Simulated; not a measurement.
Y on a Gd site in GdNi

All numbers are calculated (PBEsol, collinear spin, no spin-orbit coupling; PAW set soft_2, 420 eV, k-mesh 3×3×3), not measured.

The relaxed host crystal (no gap at this level of theory):

```
CELL_PARAMETERS angstrom
1.84586 -5.04351 0.00000
1.84586 5.04351 0.00000
0.00000 0.00000 4.18719
ATOMIC_POSITIONS crystal
Gd 0.86068 0.13932 0.25000
Gd 0.13932 0.86068 0.75000
Ni 0.57182 0.42818 0.25000
Ni 0.42818 0.57182 0.75000
```

Supercell of 24 atoms, rows of the matrix [[0,0,2],[-2,-1,1],[-1,-2,1]] times the cell vectors; Y on a Gd site at (0.861, 0.139, 0.250) in fractions of the cell above. Atoms are relaxed at the host's cell, from a start shaken by 0.03 Å near the defect.

Distances from the Y atom (Å), by shell of the perfect crystal:

| shell | perfect crystal | relaxed, charge 0 |
| --- | --- | --- |
| 6 Ni | 2.85 (2.82 to 2.87) | 2.86 (2.82 to 2.87) |
| 1 Ni | 2.91 | 2.91 |

```tsv
charge	moment of the cell (μB)	moment on Y (μB)	gap of the cell on the mesh (eV)
0	78.33	0.01	0.00
```

Formation energy of the neutral defect: -0.07 eV, taking atoms from and to the elements' standard states (no corrections for gases), so it belongs to those chemical potentials alone.

A negative value doesn't mean that the atoms enter by themselves: with the elements as reservoirs, compounds of them would form first.

Caveats: Gd without a U keeps its half-filled shell, but its 4f levels lie too near the Fermi level; open f or d shells may hold a state above the lowest; small supercell, so energies and levels can be off by tenths of an eV; one random start near the defect, so other minima are possible.

Yttrium replaces gadolinium with almost no structural response: the mean distance to the nearer Ni shell goes from 2.85 to 2.86 Å, and the single Ni at 2.91 Å stays put. Both metals are trivalent with similar radii, because the lanthanide contraction brings the heavier rare earths close to yttrium in size. The exchange energy of -0.07 eV fits this picture. Bonding to Ni through Y 4d states largely replaces that through Gd 5d states, so its small magnitude says more than its sign.

The real change is magnetic. Yttrium has no occupied 4f shell and carries only 0.01 μB, so the substitution removes a local moment while leaving the valence count unchanged. The cell moment of 78.33 μB is slightly more than the parallel half-filled 4f shells of the remaining Gd atoms would supply; the excess probably comes from conduction states, mainly Gd 5d, polarised by exchange with the 4f spins. How far this dilution weakens the magnetic coupling can't be judged without energies for other spin arrangements.

Wall times, where recorded: PBEsol single point (24 atoms), 69 s; PBEsol cell relaxation (4 atoms), 2.3 min; PBEsol relaxation (24 atoms), 10 min. They ran on 8 threads of Arm Neoverse V2. Launch command: `dft run input.yaml --threads 8 --pin off --max-ram 14336MiB --backend cpu --events-out ev --progress --plain --runs-dir out`. Each time covers all that its run computed. The machines were shared, so the times are rough. The program was a development build.
